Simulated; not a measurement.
Input

```yaml
crystal:
  lattice:
    - [3.388648924, 0.0, 0.0]
    - [-1.694324462, 2.9346560527, 0.0]
    - [0.0, 0.0, 5.4335777758]
  atoms:
    - { symbol: Gd, position: [0.3333333333, 0.6666666667, 0.25], spin: 7.214 }
    - { symbol: Gd, position: [0.6666666667, 0.3333333333, 0.75], spin: 7.214 }
hamiltonian:
  xc: lda
  pseudopotentials:
    kind: paw
    paw:
      Gd: "pseudopotentials/Gd.paw"
basis:
  ecutwfc: 420
  fft_grid_basis: typed
kpoints:
  mp_grid: { grid: [14, 14, 8], shift: [0, 0, 0] }
magnetization:
  spin_polarized: true
scf:
  occupations: { method: fermi_dirac, width: 0.05 }
output:
  stress: true
```

and its output:

```
Warning: the record states the generating functional pbe (its physics header spells it `PBE`), which answers neither for hamiltonian.xc's functional nor for the lda family's — results may be inconsistent (PPs are generated against a specific XC)
Engine: dft, x86_64-unknown-linux-gnu
Pseudopotentials: kind: paw
Pseudopotential: Gd, paw, valence charge 18, recommended cutoff 420 eV (normal) 
Functional definition: SPW92
  exchange = slater_x
  correlation = pw_c
Crystal: 2 atoms, lattice volume = 54.034 Å³
Basis set: ecut = 420 eV, 1087 PW (Γ)
Bands: 31, of which v1, the nominal top of the filled ones, is band 18 counted from 1 (17 counted from 0)
Symmetry: 24 space group operations
Space group: P63/mmc (ITA 194), of the structure as read, at distance tolerance 3.8e-5 Å
Magnetic group: BNS 194.263 (UNI 1493), of the structure as read, at distance tolerance 3.8e-5 Å
k-points: 120 of 1568
Non-local potential: Gd, projectors of the file, l = 0: 3, l = 1: 2, l = 2: 2, l = 3: 3
PAW form: soft (Blöchl's): semilocal exchange-correlation on the pseudo side does not see the compensation charge
PAW frozen core: Gd, regenerated for the run's functional, and the local potential with it (the file was generated under x = pbe(κ = 0.804, μ = 0.2195149727645171), c = pbe(β = 0.06672455060314922))
PAW one-centre angular grid: Gd, 590 points (default); XC on 64 Gauss nodes
Initial density: superposition of atomic densities (chi_scale 0.1, normalization cell)
Starting moments: Σ|m| = 14.428 μB on 2 of 2 sites
Initial wavefunctions: pseudopotential atomic-orbital guess
Functional: x = slater, c = lda
iter 1 solved again at ethr=1.59e-3 eV; its pass at ethr=3.10e-3 eV (dr2=5.74e-1 eV) is discarded
SCF iter   1: F=—  HF=-18253.225591 eV  |F-HF|=—  |Δ(HF+E_count)|=         —  Δρ=3.27e-2 (↑5.29e-3 ↓3.27e-2)  dr2=5.72e-1  dr2_m=1.37e-1  M=14.333 μB ∫|m|=14.333 μB  β_m=0.30  ethr=1.59e-3  ⟨swp⟩=1.0  Hψ=37001  notcnv=0
Mixer restart at iter 1: flushing history
spin=Collinear: Kerker preconditioning applied to the charge; magnetization (m = ρ↑ − ρ↓) channel mixes plain (no charge-response kernel on spin).
SCF iter   2: F=—  HF=-18253.352163 eV  |F-HF|=—  |Δ(HF+E_count)|=   1.27e-1  Δρ=2.68e-2 (↑5.21e-3 ↓2.68e-2)  dr2=3.50e-1  dr2_m=1.07e-1  M=14.362 μB ∫|m|=14.362 μB  β_m=0.44  ethr=1.59e-3  ⟨swp⟩=2.7  Hψ=11694  notcnv=0  defer=1
SCF iter   3: F=—  HF=-18253.554854 eV  |F-HF|=—  |Δ(HF+E_count)|=   2.03e-1  Δρ=1.34e-2 (↑2.90e-3 ↓1.34e-2)  dr2=1.33e-1  dr2_m=1.54e-2  M=14.490 μB ∫|m|=14.490 μB  β_m=0.52  ethr=9.71e-4  ⟨swp⟩=2.6  Hψ=14924  notcnv=0  defer=50
SCF iter   4: F=—  HF=-18253.611476 eV  |F-HF|=—  |Δ(HF+E_count)|=   5.66e-2  Δρ=3.31e-3 (↑1.90e-3 ↓3.31e-3)  dr2=3.57e-3  dr2_m=1.60e-3  M=14.577 μB ∫|m|=14.577 μB  β_m=0.76  ethr=3.70e-4  ⟨swp⟩=3.0  Hψ=17461  notcnv=0  defer=50
SCF iter   5: F=—  HF=-18253.617060 eV  |F-HF|=—  |Δ(HF+E_count)|=   5.58e-3  Δρ=1.11e-3 (↑7.49e-4 ↓1.11e-3)  dr2=6.45e-4  dr2_m=3.35e-4  M=14.623 μB ∫|m|=14.623 μB  β_m=0.88  ethr=9.91e-6  ⟨swp⟩=2.1  Hψ=14586  notcnv=0  defer=32
SCF iter   6: F=—  HF=-18253.618003 eV  |F-HF|=—  |Δ(HF+E_count)|=   9.43e-4  Δρ=1.59e-4 (↑1.59e-4 ↓1.57e-4)  dr2=8.60e-6  dr2_m=7.86e-6  M=14.656 μB ∫|m|=14.656 μB  β_m=0.94  ethr=1.79e-6  ⟨swp⟩=2.0  Hψ=13561  notcnv=0  defer=32
SCF iter   7: F=—  HF=-18253.618034 eV  |F-HF|=—  |Δ(HF+E_count)|=   3.08e-5  Δρ=9.05e-5 (↑8.02e-5 ↓9.05e-5)  dr2=3.20e-6  dr2_m=2.64e-6  M=14.664 μB ∫|m|=14.664 μB  β_m=0.97  ethr=2.39e-8  ⟨swp⟩=2.3  Hψ=12032  notcnv=0  defer=32
SCF iter   8: F=—  HF=-18253.618048 eV  |F-HF|=—  |Δ(HF+E_count)|=   1.41e-5  Δρ=2.41e-5 (↑1.26e-5 ↓2.41e-5)  dr2=3.94e-7  dr2_m=1.01e-7  M=14.671 μB ∫|m|=14.671 μB  β_m=0.98  ethr=8.90e-9  ⟨swp⟩=2.3  Hψ=12150  notcnv=0  defer=32
SCF iter   9: F=—  HF=-18253.618048 eV  |F-HF|=—  |Δ(HF+E_count)|=   4.65e-7  Δρ=3.75e-6 (↑3.75e-6 ↓3.40e-6)  dr2=8.25e-9  dr2_m=4.93e-9  M=14.672 μB ∫|m|=14.672 μB  β_m=0.99  ethr=1.09e-9  ⟨swp⟩=2.0  Hψ=11756  notcnv=0  defer=32
SCF iter  10: F=-18253.618048 eV  HF=-18253.618048 eV  |F-HF|=1.97e-8  |Δ(HF+E_count)|=   1.24e-8  Δρ=7.13e-6 (↑1.47e-6 ↓7.13e-6)  dr2=2.00e-8  dr2_m=6.79e-9  M=14.672 μB ∫|m|=14.672 μB  ethr=2.29e-11  ⟨swp⟩=2.1  Hψ=23898  notcnv=0
SCF 1 converged in 10 iterations: F = -18253.618048 eV  dr2 = 2.00e-8
SCF converged after 10 iterations
Magnetization: 14.6719 μB (25.3359 up, 10.6641 down)
Absolute magnetization: 14.6719 μB (∫|ρ↑−ρ↓|, with the PAW one-centre terms)
Spin contamination: 0.0171 ħ² per cell (⟨S²⟩ above its minimum at these occupations)
Per-site moments (μB) at R_I (Å): [(7.151975365960093, 1.3810182759546008), (7.151975365960091, 1.3810182759546008)]
Free energy (F): -18253.618048 eV
Harris-Foulkes:  -18253.618048 eV  (|F-HF|=1.97e-8)
Internal energy: -18253.586509 eV  (E = F + TS)
E sigma→0 (E₀):  -18253.602279 eV
Entropy (-TS):   -0.031539 eV (-15.769 meV/atom)
Fermi energy:    15.022532 eV
--- Per-component energies (eV) ---
  E_band       = 49.776628
  E_kinetic    = 812.988360
  E_local      = -3801.464111  (includes V_loc(G=0)·N_el)
  E_nonlocal   = 595.194153
  E_hartree    = 1585.429206
  E_xc         = -464.495460
  E_vxc        = -507.465291  (∫ρ·V_xc dr)
  E_paw        = -12493.422567  (= ΣΔE_a)
  E_vpaw       = -220.345779  (= ΣTr[D̂ρ^β])
  E_aug_tail   = 0.000000  (compensation charges beyond the density's cutoff)
  E_ewald      = -4490.374157
  E_core_change = 2.558066  (= ΣΔE_core)
  E_smearing   = -0.031539  (= −TS)
  E_closure    = -0.000000  (closes the sum)
  Σ components = -18253.618048   (vs F -18253.618048, Δ=0.00e0)
--- Stress (GPa, compression-positive) ---
        3.484672       0.000000       0.000000
        0.000000       3.484672      -0.000000
        0.000000      -0.000000       3.658021
  P = ⅓ Tr σ = 3.5425 GPa (35.425 kbar)
```

The f occupation was not exhaustively searched.

Timing: the run behind this (2 atoms in its input) needed 6.1 s on 4 threads (processor not recorded). The program was a development build.
